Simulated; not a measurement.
# GdPd (Cmcm): the equilibrium volume, part 3 of 3

At what volume is GdPd (Cmcm) free of pressure? This structure was made by substitution into a known type, so it needn't be the compound's stable form.

DFT r²SCAN, scalar-relativistic, plane waves, PAW. Earlier steps stand in the parts before.

### 4 Relaxing cell and atoms

Input file input.yaml:

```yaml
crystal:
  lattice:
    - [1.8968520282, -5.3532414705, 0.0]
    - [1.8968520282, 5.3532414705, 0.0]
    - [0.0, 0.0, 4.4998501645]
  atoms:
    - { symbol: Gd, position: [0.862498047, 0.137501953, 0.25], spin: 7.88 }
    - { symbol: Gd, position: [0.137501953, 0.862498047, 0.75], spin: 7.88 }
    - { symbol: Pd, position: [0.5856631051, 0.4143368949, 0.25] }
    - { symbol: Pd, position: [0.4143368949, 0.5856631051, 0.75] }
basis:
  ecutwfc: 500
kpoints:
  mp_grid: { grid: [8, 8, 8] }
hamiltonian:
  xc: r2scan
scf:
  occupations: { method: gaussian, width: 0.05 }
  lower_state_search: "off"
output:
  forces: true
  stress: true
  eigenvalues: true
  populations: true
  hubbard: { sites: [{ species: Gd, l: f }] }
  write_density: true
  write_potential: true
  elf: true
  volumetric_format: npy
magnetization:
  spin_polarized: true
relax:
  adjacent_minimum: "off"
  f_tol: 0.005
  max_steps: 80
  cell: { stress_tol: 0.05 }
```

Launch:

```console
$ dft run input.yaml --threads 8 --pin off --max-ram 14336MiB --backend cpu --events-out ev --progress --plain --runs-dir out
```

Standard output:

```text
Warning: RAYON_NUM_THREADS=8 ignored (pool sized by the plan → 8); use --threads N
Gd: projections on atomic orbitals take those of the free atom [Kr 4d10] 4f7 5s2 5p6 5d1 6s2, of charge +0.00 (hamiltonian.pseudopotentials.projection_atoms); the dataset's partial waves leave at most 2.5e-4 of an orbital's norm unspanned inside its sphere
Engine: dft, aarch64-unknown-linux-gnu
Pseudopotentials: kind: paw
Pseudopotential: Gd, paw, valence charge 18, recommended cutoff 500 eV (meta_gga), Gd.paw
Pseudopotential: Pd, paw, valence charge 18, recommended cutoff 500 eV (meta_gga), Pd.paw
Functional definition: r2SCAN
  parameter k0 = 0.174
  parameter k1 = 0.065
  parameter a1 = 4.9479
  exchange = r2scan_x(k0 = k0, k1 = k1, a1 = a1)
  correlation = r2scan_c
Crystal: 4 atoms, lattice volume = 91.386 Å³
Basis set: ecut = 500 eV, 2337 PW (Γ), exchange–correlation on 180×180×144 points (64 copies of the dense FFT grid, shifted against one another)
Bands: 53, of which v1, the nominal top of the filled ones, is band 36 counted from 1 (35 counted from 0)
Symmetry: 8 space group operations
Space group: Cmcm (ITA 63), of the structure as read, at distance tolerance 4.5e-5 Å
Magnetic group: BNS 63.457 (UNI 555), of the structure as read, at distance tolerance 4.5e-5 Å
k-points: 105 of 512
Non-local potential: Gd, projectors of the file, l = 0: 3, l = 1: 2, l = 2: 2, l = 3: 3
Non-local potential: Pd, projectors of the file, l = 0: 2, l = 1: 2, l = 2: 2, l = 3: 1
PAW form: soft (Blöchl's): semilocal exchange-correlation on the pseudo side does not see the compensation charge
PAW frozen core: Gd, regenerated for the run's functional (the file was generated under x = pbe(κ = 0.804, μ = 0.2195149727645171), c = pbe(β = 0.06672455060314922))
PAW frozen core: Pd, regenerated for the run's functional (the file was generated under x = pbe(κ = 0.804, μ = 0.2195149727645171), c = pbe(β = 0.06672455060314922))
PAW one-centre angular grid: Gd, 2702 points (default); XC on 224 Gauss nodes
PAW one-centre angular grid: Pd, 590 points (default); XC on 160 Gauss nodes
Initial density: superposition of atomic densities (chi_scale 0.1, normalization cell, long waves kept (reshape's long-wave potential 0.00 eV rms))
Starting moments: Σ|m| = 15.76 μB on 2 of 4 sites
Initial wavefunctions: pseudopotential atomic-orbital guess
Functional: x = r2scan, c = r2scan; τ floored in thin density (d = 2e-4 eV/Å³)
SCF iter   1: F=-31049.943412 eV  HF=-32716.329610 eV  |F-HF|=1.67e3  |Δ(HF+E_count)|=         —  Δρ=7.67e-1 (↑3.57e-1 ↓7.67e-1)  dr2=1.61e3  dr2_τ=7.28e0  dr2_m=5.94e1  M=4.224 μB ∫|m|=4.232 μB  β_m=0.30  ethr=3.10e-3  ⟨swp⟩=6.0  Hψ=36838  notcnv=0  defer=29
preconditioner: auto → Kerker (q_TF=auto, 2.622 Å⁻¹)  [metal: Δε(μ)=0.001 eV  Ē_g=10.826 eV  σ=0.050 eV  W_gap=0.02  n_scr=26 (ndim 8)  ℏωp=28.0 eV  f_vac=0.000  D(μ)=4.56/eV (n_scr^D=40)]
spin=Collinear: Kerker preconditioning applied to the charge; magnetization (m = ρ↑ − ρ↓) channel mixes plain (no charge-response kernel on spin).
SCF iter   2: F=-31533.665488 eV  HF=-32875.182585 eV  |F-HF|=1.34e3  |Δ(HF+E_count)|=    1.59e2  Δρ=7.58e-1 (↑7.58e-1 ↓4.24e-1)  dr2=1.17e3  dr2_τ=9.01e0  dr2_m=2.89e1  M=1.966 μB ∫|m|=2.071 μB  β_m=0.30  ethr=3.10e-3  ⟨swp⟩=12.3  Hψ=49320  notcnv=0  defer=1844  κ⁻¹=1.0e0(r=1)
SCF iter   3: F=-32469.456846 eV  HF=-32663.149142 eV  |F-HF|=1.94e2  |Δ(HF+E_count)|=    2.12e2  Δρ=3.75e-1 (↑8.30e-2 ↓3.75e-1)  dr2=1.64e2  dr2_τ=3.25e0  dr2_m=2.22e1  M=11.219 μB ∫|m|=11.225 μB  β_m=1.00  ethr=3.10e-3  ⟨swp⟩=8.0  Hψ=44973  notcnv=0  defer=1298  κ⁻¹=8.7e-3(r=2)
SCF iter   4: F=-32253.988900 eV  HF=-32658.743301 eV  |F-HF|=4.05e2  |Δ(HF+E_count)|=    4.41e0  Δρ=3.76e-1 (↑2.04e-1 ↓3.76e-1)  dr2=3.39e2  dr2_τ=1.27e0  dr2_m=7.17e0  M=6.453 μB ∫|m|=6.512 μB  β_m=0.30  ethr=3.10e-3  ⟨swp⟩=6.6  Hψ=41313  notcnv=0  defer=808  κ⁻¹=1.4e-4(r=3)
SCF iter   5: F=-32660.875032 eV  HF=-32656.320781 eV  |F-HF|=4.55e0  |Δ(HF+E_count)|=    2.42e0  Δρ=2.54e-1 (↑1.96e-1 ↓2.54e-1)  dr2=7.19e0  dr2_τ=9.82e-1  dr2_m=4.18e1  M=14.643 μB ∫|m|=14.671 μB  β_m=1.00  ethr=3.10e-3  ⟨swp⟩=5.0  Hψ=30834  notcnv=0  defer=1128  κ⁻¹=1.8e-5(r=4)
SCF iter   6: F=-32555.083561 eV  HF=-32652.947570 eV  |F-HF|=9.79e1  |Δ(HF+E_count)|=    3.37e0  Δρ=2.49e-1 (↑2.49e-1 ↓7.48e-2)  dr2=9.24e1  dr2_τ=1.89e-1  dr2_m=6.88e0  M=12.585 μB ∫|m|=12.609 μB  β_m=0.30  ethr=3.10e-3  ⟨swp⟩=6.1  Hψ=35361  notcnv=0  defer=812  κ⁻¹=1.1e-5(r=5)
SCF iter   7: F=-32640.573465 eV  HF=-32657.899773 eV  |F-HF|=1.73e1  |Δ(HF+E_count)|=    4.95e0  Δρ=8.86e-2 (↑6.27e-2 ↓8.86e-2)  dr2=2.32e1  dr2_τ=3.58e-1  dr2_m=1.67e-1  M=14.419 μB ∫|m|=14.490 μB  β_m=1.00  ethr=3.10e-3  ⟨swp⟩=3.6  Hψ=25609  notcnv=0  defer=702  κ⁻¹=4.6e-6(r=6)
SCF iter   8: F=-32649.363783 eV  HF=-32662.800093 eV  |F-HF|=1.34e1  |Δ(HF+E_count)|=    4.90e0  Δρ=7.18e-2 (↑5.51e-2 ↓7.18e-2)  dr2=1.67e1  dr2_τ=5.39e-2  dr2_m=6.85e-2  M=14.711 μB ∫|m|=14.820 μB  β_m=1.00  ethr=3.10e-3  ⟨swp⟩=3.1  Hψ=19106  notcnv=0  defer=770  κ⁻¹=1.0e-6(r=7)
SCF iter   9: F=-32659.128999 eV  HF=-32664.402157 eV  |F-HF|=5.27e0  |Δ(HF+E_count)|=    1.60e0  Δρ=5.59e-2 (↑3.42e-2 ↓5.59e-2)  dr2=8.97e0  dr2_τ=2.83e-2  dr2_m=1.15e-1  M=14.918 μB ∫|m|=15.069 μB  β_m=1.00  ethr=3.10e-3  ⟨swp⟩=3.9  Hψ=22543  notcnv=0  defer=772  κ⁻¹=1.0e-7(r=8)
SCF iter  10: F=-32661.438823 eV  HF=-32665.853923 eV  |F-HF|=4.42e0  |Δ(HF+E_count)|=    1.45e0  Δρ=4.06e-2 (↑3.76e-2 ↓4.06e-2)  dr2=6.83e0  dr2_τ=1.26e-2  dr2_m=2.24e-3  M=14.920 μB ∫|m|=15.089 μB  β_m=1.00  ethr=3.10e-3  ⟨swp⟩=2.1  Hψ=15911  notcnv=0  defer=765  κ⁻¹=9.3e-8(r=8)
SCF iter  11: F=-32662.660569 eV  HF=-32667.138191 eV  |F-HF|=4.48e0  |Δ(HF+E_count)|=    1.28e0  Δρ=3.58e-2 (↑3.58e-2 ↓3.55e-2)  dr2=5.63e0  dr2_τ=1.05e-2  dr2_m=4.18e-4  M=14.898 μB ∫|m|=15.075 μB  β_m=1.20  ethr=3.10e-3  ⟨swp⟩=1.3  Hψ=11648  notcnv=0  defer=765
Mixer restart at iter 11: flushing history
spin-set hold released at iteration 11 (site moments contracting): the magnetisation degrees of freedom join the quasi-Newton model from the next iteration; the mixer history was flushed
SCF iter  12: F=-32666.446285 eV  HF=-32666.829767 eV  |F-HF|=3.83e-1  |Δ(HF+E_count)|=   3.08e-1  Δρ=2.31e-2 (↑1.43e-2 ↓2.31e-2)  dr2=1.65e0  dr2_τ=1.10e-2  dr2_m=1.92e-2  M=14.927 μB ∫|m|=15.138 μB  β_m=1.20  ethr=3.10e-3  ⟨swp⟩=4.3  Hψ=25702  notcnv=0  defer=753  κ⁻¹=1.0e0(r=1)
SCF iter  13: F=-32667.262805 eV  HF=-32667.163122 eV  |F-HF|=9.97e-2  |Δ(HF+E_count)|=   3.33e-1  Δρ=1.21e-2 (↑1.21e-2 ↓6.40e-3)  dr2=2.71e-1  dr2_τ=2.18e-3  dr2_m=2.12e-2  M=14.886 μB ∫|m|=15.109 μB  β_m=1.20  ethr=2.29e-3  ⟨swp⟩=3.4  Hψ=24144  notcnv=0  defer=754  κ⁻¹=5.8e-2(r=2)
SCF iter  14: F=-32667.321307 eV  HF=-32667.358832 eV  |F-HF|=3.75e-2  |Δ(HF+E_count)|=   1.96e-1  Δρ=7.00e-3 (↑7.00e-3 ↓5.47e-3)  dr2=1.47e-1  dr2_τ=1.78e-3  dr2_m=3.26e-3  M=14.868 μB ∫|m|=15.088 μB  β_m=1.20  ethr=3.76e-4  ⟨swp⟩=2.5  Hψ=21652  notcnv=0  defer=750  κ⁻¹=7.4e-3(r=3)
SCF iter  15: F=-32667.367914 eV  HF=-32667.293881 eV  |F-HF|=7.40e-2  |Δ(HF+E_count)|=   6.50e-2  Δρ=2.79e-3 (↑2.79e-3 ↓1.41e-3)  dr2=7.45e-3  dr2_τ=1.54e-4  dr2_m=9.99e-4  M=14.836 μB ∫|m|=15.054 μB  β_m=1.20  ethr=2.05e-4  ⟨swp⟩=4.0  Hψ=24056  notcnv=0  defer=751  κ⁻¹=1.3e-3(r=4)
SCF iter  16: F=-32667.372976 eV  HF=-32667.323497 eV  |F-HF|=4.95e-2  |Δ(HF+E_count)|=   2.96e-2  Δρ=2.41e-3 (↑2.41e-3 ↓1.36e-3)  dr2=6.01e-3  dr2_τ=1.49e-4  dr2_m=3.79e-4  M=14.838 μB ∫|m|=15.057 μB  β_m=1.20  ethr=1.03e-5  ⟨swp⟩=2.7  Hψ=19856  notcnv=0  defer=741  κ⁻¹=1.9e-4(r=5)
SCF iter  17: F=-32667.378455 eV  HF=-32667.378670 eV  |F-HF|=2.15e-4  |Δ(HF+E_count)|=   5.52e-2  Δρ=6.99e-4 (↑6.99e-4 ↓5.65e-4)  dr2=7.96e-4  dr2_τ=9.86e-6  dr2_m=1.21e-5  M=14.848 μB ∫|m|=15.063 μB  β_m=1.20  ethr=8.35e-6  ⟨swp⟩=2.7  Hψ=21520  notcnv=0  defer=741  κ⁻¹=5.7e-5(r=6)
SCF iter  18: F=-32667.377665 eV  HF=-32667.371359 eV  |F-HF|=6.31e-3  |Δ(HF+E_count)|=   7.31e-3  Δρ=3.16e-4 (↑2.28e-4 ↓3.16e-4)  dr2=1.70e-4  dr2_τ=1.63e-5  dr2_m=1.52e-5  M=14.847 μB ∫|m|=15.061 μB  β_m=1.20  ethr=1.10e-6  ⟨swp⟩=2.1  Hψ=19070  notcnv=0  defer=741  κ⁻¹=2.0e-5(r=7)
SCF iter  19: F=-32667.378599 eV  HF=-32667.377688 eV  |F-HF|=9.11e-4  |Δ(HF+E_count)|=   6.33e-3  Δρ=1.57e-4 (↑1.57e-4 ↓1.38e-4)  dr2=4.48e-5  dr2_τ=2.37e-6  dr2_m=1.13e-6  M=14.842 μB ∫|m|=15.056 μB  β_m=1.20  ethr=2.36e-7  ⟨swp⟩=2.1  Hψ=17686  notcnv=0  defer=741  κ⁻¹=4.6e-6(r=8)
SCF iter  20: F=-32667.378781 eV  HF=-32667.378777 eV  |F-HF|=3.36e-6  |Δ(HF+E_count)|=   1.09e-3  Δρ=8.15e-5 (↑8.15e-5 ↓6.57e-5)  dr2=8.41e-6  dr2_τ=3.09e-7  dr2_m=1.72e-7  M=14.842 μB ∫|m|=15.057 μB  β_m=1.20  ethr=6.23e-8  ⟨swp⟩=2.6  Hψ=18694  notcnv=0  defer=741  κ⁻¹=2.2e-6(r=8)
SCF iter  21: F=-32667.378785 eV  HF=-32667.378776 eV  |F-HF|=8.68e-6  |Δ(HF+E_count)|=   1.57e-6  Δρ=4.47e-5 (↑4.16e-5 ↓4.47e-5)  dr2=3.36e-6  dr2_τ=9.56e-8  dr2_m=5.29e-8  M=14.843 μB ∫|m|=15.058 μB  β_m=1.20  ethr=1.17e-8  ⟨swp⟩=2.0  Hψ=16015  notcnv=0  defer=741  κ⁻¹=3.1e-6(r=8)
SCF iter  22: F=-32667.378782 eV  HF=-32667.378767 eV  |F-HF|=1.50e-5  |Δ(HF+E_count)|=   8.59e-6  Δρ=1.98e-5 (↑1.98e-5 ↓1.88e-5)  dr2=6.78e-7  dr2_τ=6.93e-8  dr2_m=5.89e-8  M=14.845 μB ∫|m|=15.060 μB  β_m=1.20  ethr=4.67e-9  ⟨swp⟩=2.2  Hψ=17110  notcnv=0  defer=741  κ⁻¹=1.2e-6(r=8)
SCF iter  23: F=-32667.378787 eV  HF=-32667.378788 eV  |F-HF|=7.08e-7  |Δ(HF+E_count)|=   2.04e-5  Δρ=8.51e-6 (↑7.98e-6 ↓8.51e-6)  dr2=1.84e-7  dr2_τ=9.03e-9  dr2_m=6.72e-9  M=14.844 μB ∫|m|=15.059 μB  β_m=1.20  ethr=9.42e-10  ⟨swp⟩=2.5  Hψ=18684  notcnv=0  defer=741  κ⁻¹=1.2e-5(r=8)
SCF iter  24: F=-32667.378787 eV  HF=-32667.378787 eV  |F-HF|=8.60e-8  |Δ(HF+E_count)|=   2.41e-7  Δρ=6.03e-6 (↑6.03e-6 ↓5.81e-6)  dr2=1.09e-7  dr2_τ=3.86e-9  dr2_m=1.99e-9  M=14.844 μB ∫|m|=15.059 μB  β_m=1.20  ethr=1.39e-10  ⟨swp⟩=19.9  Hψ=88979  notcnv=0  κ⁻¹=2.7e-6(r=8)
SCF iter  25: F=-32667.378787 eV  HF=-32667.378788 eV  |F-HF|=4.72e-7  |Δ(HF+E_count)|=   4.65e-7  Δρ=2.91e-6 (↑2.91e-6 ↓1.78e-6)  dr2=1.14e-8  dr2_τ=1.57e-9  dr2_m=1.39e-9  M=14.844 μB ∫|m|=15.059 μB  β_m=1.20  ethr=1.39e-10  ⟨swp⟩=10.5  Hψ=72863  notcnv=0  κ⁻¹=5.0e-6(r=8)
SCF iter  26: F=-32667.378788 eV  HF=-32667.378788 eV  |F-HF|=1.72e-7  |Δ(HF+E_count)|=   2.39e-7  Δρ=1.72e-6 (↑1.72e-6 ↓1.52e-6)  dr2=5.35e-9  dr2_τ=3.63e-10  dr2_m=2.37e-10  M=14.844 μB ∫|m|=15.059 μB  β_m=1.20  ethr=1.59e-11  ⟨swp⟩=8.4  Hψ=55809  notcnv=0  κ⁻¹=8.8e-6(r=8)
SCF iter  27: F=-32667.378788 eV  HF=-32667.378788 eV  |F-HF|=7.35e-9  |Δ(HF+E_count)|=   1.49e-7  Δρ=9.12e-7 (↑9.12e-7 ↓9.12e-7)  dr2=1.81e-9  dr2_τ=5.56e-11  dr2_m=1.61e-11  M=14.844 μB ∫|m|=15.059 μB  ethr=7.44e-12  ⟨swp⟩=8.0  Hψ=54735  notcnv=0
SCF 1 converged in 27 iterations: F = -32667.378788 eV  dr2 = 1.81e-9
relax step   1: F+E_penalty+E_count = -32667.37878752 eV  Δ(F+E_penalty+E_count) = +0.000e0 eV  max|allowed force component| = 1.618e-2 eV/Å  Δτ_max = 0.0000 Å  P = +0.097 GPa  Ω = 91.386 Å³  (27 SCF iters, dr2 threshold 1.00e-7 eV, accepted)
[... 16 lines left out ...]
relax step   2: F+E_penalty+E_count = -32667.37912789 eV  Δ(F+E_penalty+E_count) = -3.404e-4 eV  max|allowed force component| = 3.177e-2 eV/Å  Δτ_max = 0.0060 Å  P = -0.101 GPa  Ω = 91.537 Å³  energy of the carried Pulay correction = -1.241e-4 eV  (8 SCF iters, dr2 threshold 3.31e-7 eV, accepted)
[... 13 lines left out ...]
relax step   3: F+E_penalty+E_count = -32667.37945400 eV  Δ(F+E_penalty+E_count) = -3.261e-4 eV  max|allowed force component| = 7.490e-3 eV/Å  Δτ_max = 0.0035 Å  P = -0.032 GPa  Ω = 91.487 Å³  energy of the carried Pulay correction = -8.340e-5 eV  (8 SCF iters, dr2 threshold 1.33e-7 eV, accepted)
[... 13 lines left out ...]
relax step   4: F+E_penalty+E_count = -32667.37955079 eV  Δ(F+E_penalty+E_count) = -9.679e-5 eV  max|allowed force component| = 2.705e-4 eV/Å  Δτ_max = 0.0010 Å  P = +0.031 GPa  Ω = 91.432 Å³  energy of the carried Pulay correction = -3.776e-5 eV  (8 SCF iters, dr2 threshold 2.63e-8 eV, accepted)
[... 13 lines left out ...]
relax step   5: F+E_penalty+E_count = -32667.37961169 eV  Δ(F+E_penalty+E_count) = -6.090e-5 eV  max|allowed force component| = 1.635e-4 eV/Å  Δτ_max = 0.0000 Å  P = +0.031 GPa  Ω = 91.432 Å³  stress off target by 3.67e-2 GPa  SCF on the basis re-selected at this cell (its energy is not comparable with the rows above)  (8 SCF iters)
basis re-selected at this cell: Δ(F+E_penalty+E_count) = -6.090e-5 eV, ΔP = +0.000 GPa vs the last step (what re-selecting the basis moved, of the pressure what is left beyond the Pulay correction that the steps carried, after the strain that the cell walked since its last selection, with what the two solves' SCF thresholds leave and, on support functions, any second-order correction that the steps lacked; it is no measure of the basis error at this ecutwfc). This SCF's stress stands 3.67e-2 GPa from its target on what of the cell is left free (relax.cell.stress_tol is 5.00e-2 GPa) and its largest allowed force component is 1.63e-4 eV/Å (relax.f_tol is 5.00e-3 eV/Å): within both
SCF converged after 8 iterations
Stability not checked: this state was not tested for a lower state beside it, because the mixer in use, unlike msr1, does not test its closes by its own steps (another_mixer; see scf.mixing.algorithm and scf.lower_state_search)
Magnetization: 14.8420 μB (43.4210 up, 28.5790 down)
Absolute magnetization: 15.0577 μB (∫|ρ↑−ρ↓|, with the PAW one-centre terms)
Spin contamination: 0.0459 ħ² per cell (⟨S²⟩ above its minimum at these occupations)
Per-site moments (μB) at R_I (Å): [(7.131270861317715, 1.2179646729280766), (7.1312708613177165, 1.2179646729280766), (-0.028875436264587384, 1.1989942871553823), (-0.028875436264586204, 1.1989942871553823)]
Free energy (F): -32667.379612 eV
Harris-Foulkes:  -32667.379612 eV  (|F-HF|=2.18e-11)
Internal energy: -32667.376428 eV  (E = F + TS)
E sigma→0 (E₀):  -32667.378020 eV
Entropy (-TS):   -0.003184 eV (-0.796 meV/atom)
Fermi energy:    15.641835 eV
--- Per-component energies (eV) ---
  E_band       = -459.236207
  E_kinetic    = 1841.446142
  E_local      = -8377.448008  (includes V_loc(G=0)·N_el)
  E_nonlocal   = 1001.068586
  E_hartree    = 3466.591544
  E_xc         = -774.225317
  E_vxc        = -1036.285089  (∫ρ·V_xc dr)
  E_paw        = -20480.438228  (= ΣΔE_a)
  E_vpaw       = -887.452394  (= ΣTr[D̂ρ^β])
  E_aug_tail   = 0.000214  (compensation charges beyond the density's cutoff)
  E_vtau       = 66.251476  (kinetic-family band-sum trace: ∫τ·v_τ [+ j·A + Jᵃ·Aᵃ] dr)
  E_ewald      = -9344.145838
  E_core_change = -0.225523  (= ΣΔE_core)
  E_smearing   = -0.003184  (= −TS)
  E_closure    = -0.000000  (closes the sum)
  Σ components = -32667.379612   (vs F -32667.379612, Δ=0.00e0)
--- Forces (eV/Å), atoms counted from 1 ---
  atom   1  Gd     0.00000000    -0.00007139     0.00000000
  atom   2  Gd     0.00000000     0.00007139     0.00000000
  atom   3  Pd     0.00000000     0.00016349     0.00000000
  atom   4  Pd     0.00000000    -0.00016349     0.00000000
  max |Σ_I F_I| component: 2.71e-20 eV/Å
--- Stress (GPa, compression-positive) ---
        0.032586       0.000000       0.000000
        0.000000       0.024314       0.000000
        0.000000       0.000000       0.036726
  P = ⅓ Tr σ = 0.0312 GPa (0.312 kbar)
--- Band table (eV; the first three rows and the last of 210) ---
  k-point 0 ↑: bands = ["-71.5049", "-71.4954", "-36.4328", "-36.4274", "-36.3834", "-36.3814", "-36.3687", "-36.3584", "-31.5042", "-31.4684", "-8.4155", "-8.3144", "-8.1512", "-8.1013", "-8.0974", "-8.0966", "9.1373", "9.9528", "10.0120", "10.0190", "10.0376", "10.0430", "10.0493", "10.0720", "10.0752", "10.0814", "10.0832", "10.1041", "10.1076", "10.1118", "10.1118", "10.9599", "11.1829", "11.3722", "11.5611", "11.7194", "12.3254", "12.4340", "12.7275", "12.8354", "13.3192", "13.6429", "16.2083", "16.6579", "16.8162", "17.4407", "17.8799", "18.0464", "18.2156", "19.4136", "20.0176", "20.3641", "20.5333"]
[... 3 lines left out ...]
--- Relaxed structure (4 steps of the walk, 4 accepted, 1 SCFs on fresh bases) ---
  F+E_penalty+E_count = -32667.37961169 eV   max|allowed force component| = 1.635e-4 eV/Å   (the final SCF, on the basis selected at the relaxed cell)
  cell:  # Å, volume = 91.4317 Å³
    - [1.8934067294232724, -5.331492248056571, 0.0]
    - [1.8934067294232724, 5.331492248056571, 0.0]
    - [0.0, 0.0, 4.52870674314916]
  atoms:
    - { symbol: Gd, position: [0.8623627193982875, 0.1376372806017125, 0.24999999999999997] }
    - { symbol: Gd, position: [0.1376372806017125, 0.8623627193982875, 0.75] }
    - { symbol: Pd, position: [0.5854569776317975, 0.4145430223682025, 0.24999999999999997] }
    - { symbol: Pd, position: [0.4145430223682025, 0.5854569776317975, 0.75] }
--- Löwdin populations: 4 sites ---
  site symbol       q [e]    m [muB]
     0     Gd     18.3603     7.4379
     1     Gd     18.3603     7.4379
     2     Pd     17.2949    -0.0436
     3     Pd     17.2949    -0.0436
  spilling = 0.009579 (of n_electrons = 72.000000)
--- Occupation matrices: 2 shells (Löwdin-built; ε = 2.00e-2, provisional) ---
  Gd0 f_4F: site group C2v (mm2)
  Gd0 f_4F up     Tr n = 6.9963  λ = 0.999 0.999 0.999 0.999 1.000 1.000 1.000  [7× z3 0.14 A1(0.29)]
  Gd0 f_4F dn     Tr n = 0.0552  λ = 0.003 0.006 0.006 0.007 0.009 0.011 0.012  [7× z3 0.14 A1(0.29)]
  Gd1 f_4F: site group C2v (mm2)
  Gd1 f_4F up     Tr n = 6.9963  λ = 0.999 0.999 0.999 0.999 1.000 1.000 1.000  [7× z3 0.14 A1(0.29)]
  Gd1 f_4F dn     Tr n = 0.0552  λ = 0.003 0.006 0.006 0.007 0.009 0.011 0.012  [7× z3 0.14 A1(0.29)]
  Tr n, λ and their labels are of the run-group-symmetrised matrices; stabiliser: 8 of 16 elements of G0×{1,Θ} (closed), max defect 8.8e-16 at τ = 4.2e-3
```

Wall time 2.2 min (8 threads of Arm Neoverse V1, shared host); peak memory 1.5 GiB.

The steps of the relaxation:

```tsv
step	energy from step 1 (meV/atom)	largest force component (eV/Å)	pressure (GPa)	volume (Å³/atom)
1	0.0	0.016	0.10	22.846
2	-0.1	0.032	-0.10	22.884
3	-0.2	0.007	-0.03	22.872
4	-0.2	0.000	0.03	22.858
5	-0.2	0.000	0.03	22.858
```

Step 1 is the start. Step 5 repeats the geometry before it on a plane-wave basis chosen anew for the final cell, which leaves the energy as it was.

Read off: volume 22.858 Å³/atom, pressure 0.03 GPa, no gap, spin moments in the atoms' spheres Gd 7.13 μB.

### 5 The volume search in one table

```tsv
step	level	mesh	relaxed	volume (Å³/atom)	pressure (GPa)
2	r²SCAN	6×6×4	nothing	22.631	5.42
3	r²SCAN	6×6×6	all	22.846	0.00
4	r²SCAN	8×8×8	all	22.858	0.03
```

How the cell compares, before and after:

| cell as typed | before | after | change |
| --- | --- | --- | --- |
| a (Å) | 5.809 | 5.658 | -2.6 % |
| b (Å) | 5.809 | 5.658 | -2.6 % |
| c (Å) | 4.052 | 4.529 | +11.8 % |
| γ (°) | 138.54 | 140.90 | +2.35° |
| volume (Å³/atom) | 22.631 | 22.858 | +1.0 % |
| shortest distance (Å) | 2.457 | 2.907 | +18.3 % |
| space group | Cmcm | Cmcm | same |

### 6 Results

The summary covers parts 1 to 3. Changes of volume or cell count from the first structure of part 1.

| quantity | value |
| --- | --- |
| volume | 22.858 Å³/atom |
| pressure | 0.03 GPa |
| conventional cell | a = 3.787 Å, b = 10.663 Å, c = 4.529 Å, α = 90.00°, β = 90.00°, γ = 90.00° |
| gap on the mesh | none (metal) |
| spin moments in spheres | Gd 7.13 μB |

What this shows: Over the 3 runs shown the cell moved from 22.63 to 22.86 Å³/atom, a change of +1.0 %, where the pressure is zero within 0.03 GPa. No U acts on the 4f shell, so its levels can lie too near the Fermi level. Spin–orbit coupling is left out, though the cell holds Gd; it splits the 4f levels.
